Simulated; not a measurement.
The calculation used DFT PBE, scalar-relativistic, plane waves, PAW. All cells share a 420 eV cutoff and Γ-centred k meshes spaced about 0.3 Å⁻¹ or finer (0.25 for metals, 2π included). No spin polarisation.

Relaxed structures of Cs3Rb3B, with energies over the first row. Coordination counts Cs or Rb atoms around B (for each partner element, those within 1.25 times its shortest distance or 1.15 times the sum of covalent radii, where it is the nearest in units of that sum or under 1.3; a plus sign parts groups by distance over the sum of covalent radii).

| # | form | sites | V (Å³/atom) | coordination | ΔE (meV/atom) |
| --- | --- | --- | --- | --- | --- |
| 1 | P31m | Cs 2b, 1a; Rb 3c; B 1a | 84.0 | B 4 | 0 |
| 2 | R32 | Cs 9e; Rb 9d; B 3a | 80.1 | B 3 | 6 |
| 3 | C2/m | Cs 4f, 2a; Rb 2c, 4i; B 2d | 79.7 | B 2+4 | 44 |
| 4 | R-3m | Cs 9e; Rb 6c, 3b; B 3a | 78.7 | B 2 | 45 |

A further structure, relaxed alike:

```
Cs Rb B
1.0
     7.15295    4.12976    3.14893
    -7.15295    4.12976    3.14893
     0.00000   -8.25951    3.14893
Cs Rb B
3 3 1
Direct
  0.58300 0.90681 0.90681
  0.90681 0.90681 0.58300
  0.90681 0.58300 0.90681
  0.13020 0.43872 0.43872
  0.43872 0.43872 0.13020
  0.43872 0.13020 0.43872
  0.57073 0.57073 0.57073
```

Q: Place it among the others.

A: It is the lowest, 53 meV/atom below row 1, with space group R3m (No. 160) and 79.7 Å³/atom. Counting Cs or Rb atoms around B, this cell has B 6 and row 1 has B 4. Around Cs lie 1 B at 3.43 Å, 1 Rb at 4.38 Å, 2 Cs at 4.63 Å and 5 Rb at 5.07–5.21 Å; Rb is surrounded by 1 B at 3.38 Å, 1 Cs at 4.38 Å, 2 Rb at 4.41 Å and 5 Cs at 5.07–5.21 Å; B is surrounded by 3 Rb at 3.38 Å and 3 Cs at 3.43 Å.

Even the lowest cell shown lies +0.55 eV/atom against the elements' standard structures at this level. For metals, differences of a few meV/atom aren't resolved. A magnetic state wasn't ruled out in cells without spin, among them R3m, P31m, R32, C2/m, R-3m. With atoms moved at random, row 2 (by 99 meV/atom) fell into a lower structure. Row 1, row 3, row 4 and the further cell had no clear such test and can be saddle points. Some candidate types were left out of the draw beforehand, so a known form may be missing.

Run times: 5 of the runs behind this (PBE cell relaxation; inputs of 7 atoms) took 2 to 5.8 min of wall time each (median 3.2 min), on one thread of Arm Neoverse V1. Launch command: `dft run input.yaml --threads 1 --pin off --max-ram 2560MiB --backend cpu --events-out ev --progress --plain --runs-dir out`. The hosts were shared, and the program was a development build.
